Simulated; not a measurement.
Is this Ga2B3As5 stable against decomposition?

These are results of an electronic-structure code, DFT PBE, scalar-relativistic, plane waves, PAW, not measurements. All cells share a 420 eV cutoff and Γ-centred k meshes spaced at most about 0.3 Å⁻¹ (2π included). No spin polarisation.

Energies over the elements count from the elements' standard structures at the same level, with no fitted energy shifts.

Temperature and zero-point effects are left out. The reference form of As is held partly by dispersion forces, which this level lacks.

The competitors are the elements and 4 reference phases of this chemical system (from databases or known types: B6As, BAs, Ga3As, GaAs), relaxed at the same level; other known phases may be missing.

The candidate was reached from: Ga and B ordered on zinc blende sites.

```
CELL_PARAMETERS angstrom
-1.81174 1.81174 13.28095
1.81174 -1.81174 13.28095
1.81174 1.81174 -13.28095
ATOMIC_POSITIONS crystal
Ga 0.89689 0.89689 0.00000
Ga 0.10311 0.10311 0.00000
B 0.50000 0.50000 0.00000
B 0.70603 0.70603 0.00000
B 0.29397 0.29397 0.00000
As 0.54360 0.04360 0.50000
As 0.16260 0.66260 0.50000
As 0.75000 0.25000 0.50000
As 0.33740 0.83740 0.50000
As 0.95640 0.45640 0.50000
```

The lowest competing mixture at this composition:

```tsv
phase	space group	source	share of atoms	ΔE_f (eV/atom)
As	-	element	0.2500	-0.0010
B6As	R-3m (No. 166)	Materials Project	0.3500	-0.174
GaAs	F-43m (No. 216)	COD	0.4000	-0.352
```

The lowest database cell of As (-0.0010) lies slightly below the reference, hence the non-zero entry.

Problem. What are the hull's energy here, the candidate's formation energy and its margin?

Solution. The hull lies at -0.202 eV/atom, the weighted sum of the last column. The candidate has 0.021 eV/atom, which is 0.22 eV/atom above it. The candidate matches no cell in the subsets of the Crystallography Open Database and the Materials Project at hand. The margin is far too high for a likely synthesis.
